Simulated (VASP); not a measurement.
CuI (strained zincblende): one PBE single-point calculation in two programs

```
Cu I
1.0
     0.01768    3.01465    3.01465
     3.01465    0.01768    3.01465
     3.01465    3.01465    0.01768
Cu I
1 1
Direct
  0.00069 0.00069 0.00069
  0.24931 0.24931 0.24931
```

Datasets and cutoffs are each program's own. VASP's cell holds 18 valence electrons and the unnamed code's 36. The unnamed code's stress includes a Pulay correction; VASP's doesn't.

Cutoffs: 520 eV in VASP, 420 eV in the unnamed code. k meshes: 8×8×8 and 8×8×8.

```csv
,VASP,unnamed code
gap between bands v and c,1.21 eV,1.18 eV
least direct gap,1.21 eV,1.18 eV
pressure,1.5 GPa,1.4 GPa
```

Band v is the last that the valence electrons fill when counted band by band, and c is the next. Levels in eV from the top of v, the unnamed code:

```
point    v−1      v     c   c+1
    Γ   0.00   0.00  1.18  4.78
    X  -1.59  -1.58  2.65  2.89
    K  -1.59  -1.33  3.03  4.70
    L  -0.77  -0.74  2.14  5.38
    W  -1.69  -1.34  4.56  4.66
```

VASP:

```json
{"point": "Γ", "v−1": "0.00", "v": "0.00", "c": "1.21", "c+1": "4.78"}
{"point": "X", "v−1": "-1.60", "v": "-1.58", "c": "2.65", "c+1": "2.90"}
{"point": "K", "v−1": "-1.60", "v": "-1.33", "c": "3.03", "c+1": "4.70"}
{"point": "L", "v−1": "-0.77", "v": "-0.74", "c": "2.16", "c+1": "5.36"}
{"point": "W", "v−1": "-1.70", "v": "-1.34", "c": "4.57", "c+1": "4.66"}
```

Time and hardware: the PBE single point behind this (2 atoms in its input) took 50 s of wall time on one MPI rank of Intel Xeon Platinum 8488C. The command was `mpirun -np 1 vasp_std`. The host was shared, so the time is rough.
